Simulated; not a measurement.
ScPtC6N6: from a guess to a relaxed structure

Method: DFT PBE, scalar-relativistic, plane waves, PAW. Cutoff 420 eV, Gaussian smearing, Γ-centred meshes. Cell and atoms relax first on a coarse mesh and then on a finer one. In between, the cell is made exact in the group found at 0.06 Å. In metals the finer mesh still leaves noise of several meV/atom or more. The steps can't lower the symmetry of their start. Collinear spin is switched on along the way, since trial moments persisted in a coarse test.

The cell of ScPtC6N6 is invented: cyanide-bridged rock-salt net of two metals, 0 guest cations a cell (Fm-3m, No. 225). Lengths were set from tabulated atomic sizes, so they are only a guess.

```cif
data_structure
_symmetry_space_group_name_H-M 'Fm-3m'
_symmetry_Int_Tables_number 225
_cell_length_a 10.4140
_cell_length_b 10.4140
_cell_length_c 10.4140
_cell_angle_alpha 90.000
_cell_angle_beta 90.000
_cell_angle_gamma 90.000
_cell_volume 1129.41
loop_
_atom_site_label
_atom_site_type_symbol
_atom_site_symmetry_multiplicity
_atom_site_Wyckoff_symbol
_atom_site_fract_x
_atom_site_fract_y
_atom_site_fract_z
_atom_site_occupancy
Sc1 Sc 4 b 0.50000 0.00000 0.00000 1
Pt1 Pt 4 a 0.00000 0.00000 0.00000 1
C1 C 24 e 0.18408 0.00000 0.00000 1
N1 N 24 e 0.29643 0.00000 0.00000 1
```

Energies over the elements count from the elements' standard structures at the same level (N₂ as a molecule), with no fitted energy shifts.

Task: Describe the relaxed structure.

Result: The symmetry stays Fm-3m (No. 225). The volume per atom grows by 12.4 %, from 20.2 to 22.7 Å³. The shortest distance stays 1.17 Å (C–N). Conventional cell: a = 10.828 Å. Around Sc lie 6 N at 2.23 Å; Pt has 6 C at 2.02 Å; C is surrounded by 1 N at 1.17 Å and 1 Pt at 2.02 Å; N has 1 C at 1.17 Å and 1 Sc at 2.23 Å.

```xyz
14
Lattice="0.0000 5.4140 5.4140 5.4140 0.0000 5.4140 5.4140 5.4140 0.0000" Properties=species:S:1:pos:R:3 pbc="T T T"
Sc    5.4140    5.4140    5.4140
Pt    0.0000    0.0000    0.0000
C     2.0162    5.4140    5.4140
C     5.4140    2.0162    5.4140
C     5.4140    5.4140    2.0162
C     8.8119    5.4140    5.4140
C     5.4140    8.8119    5.4140
C     5.4140    5.4140    8.8119
N     3.1812    5.4140    5.4140
N     5.4140    3.1812    5.4140
N     5.4140    5.4140    3.1812
N     7.6468    5.4140    5.4140
N     5.4140    7.6468    5.4140
N     5.4140    5.4140    7.6468
```

Task: How does it come out in energy, and is it a metal?

Result:

- Energy over the elements: +0.11 eV/atom
- Gap on the 6×6×6 mesh of the 14-atom cell: 0 eV (a metal)
- Net moment per atom: 0.07 μB
- Moment by site: Sc 0.3 μB

A positive value: parting into the elements would lower its energy.

The last run used collinear spin and Gaussian smearing of 0.10 eV. These runs have no spin–orbit coupling, which can matter for Pt. The reference form of C is held partly by dispersion forces, which this level lacks. Another magnetic order may lie lower. Symmetry constrained the relaxation, so the result can be a saddle point. Site moments count only spheres around the atoms; the net moment includes the space between them.

Wall time of the runs with 14 atoms in the input, where recorded: PBE single point (3 runs), 5.6 to 26 s each; PBE cell relaxation (2 runs), 41 s to 2.2 min each. They ran on one thread of AMD EPYC 7R13 (Zen 3). Launch command: `dft run input.yaml --threads 1 --pin off --max-ram 2560MiB --backend cpu --events-out ev --progress --plain --runs-dir out`. This isn't a like-for-like benchmark. The hosts were shared, so the times are rough. The program was a development build.
